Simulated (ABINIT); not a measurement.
Runs of ABINIT 10.8.3 (patched build) on CrN. It takes space group Pm-3m (No. 221, cubic). Conventional cell: a = 2.606 Å, b = 2.606 Å, c = 2.606 Å, α = 90.00°, β = 90.00°, γ = 90.00°. Cr (site symmetry m-3m) is surrounded by 8 N at 2.26 Å. Around N (site symmetry m-3m) lie 8 Cr at 2.26 Å. The cell comes from a database or a generator and needn't be the stable form of this composition.

| level | potentials or basis | U | k mesh | cutoff (eV) | smearing | double counting (usepawu) | fine-grid cutoff | gap on the mesh (eV) | pressure (GPa) | moment (μB) |
| --- | --- | --- | --- | --- | --- | --- | --- | --- | --- | --- |
| PBEsol+U | JTH PAW PBE v2.0 | Cr d U = 8 eV | 10 × 10 × 10 | 707 | fermi-dirac 0.05 eV | 1 | 1306.15 eV | none | 18.8 | (b) |
| PBEsol+U | unnamed-code PAW PBE default generated set, frozen core | Cr d U = 7 eV | 7 × 7 × 7 | 435 | gaussian 0.05 eV | 1 | 870.764 eV | none | (c) | 3.07 |
| PBEsol+U | JTH PAW PBE v2.0 | Cr d U = 6 eV | 10 × 10 × 10 | 707 | fermi-dirac 0.05 eV | 1 | 1306.15 eV | none | (a) | 3.01 |
| PBE | JTH PAW PBE v2.0 | - | 10 × 10 × 10 | 707 | fermi-dirac 0.05 eV | - | 1306.15 eV | none | -26.8 | 1.08 |

Alike in all rows: task single point; spin collinear, ferromagnetic start; cell as given.

Problem. Fill in the values left out.

Solution. (a) 14.6; (b) 3.02; (c) 19.0.

Caveats: a cell with one magnetic atom can't hold antiferromagnetic order, which such compounds often take; the PAW data sets were made with another functional, which shifts forces and pressure a little (some runs); so large a pressure means that the cell lies far from this level's equilibrium, or that cutoff or potentials fall short (some runs).

A k mesh can miss the band edges.

A gap of «none» marks a metal or a gap under the smearing width.

Not every run made on this cell is shown here.

Wall times with 2 atoms in the input: PBE single point, 69 s on one thread of Arm Neoverse V1; PBEsol+U single point (3 runs), 66 to 88 s each on one thread of Arm Neoverse V2. Launch command of the longest: `abinit run.abi > log 2>&1`. The times give a sense of scale, and aren't a controlled comparison. The hosts were shared, so the times are rough.
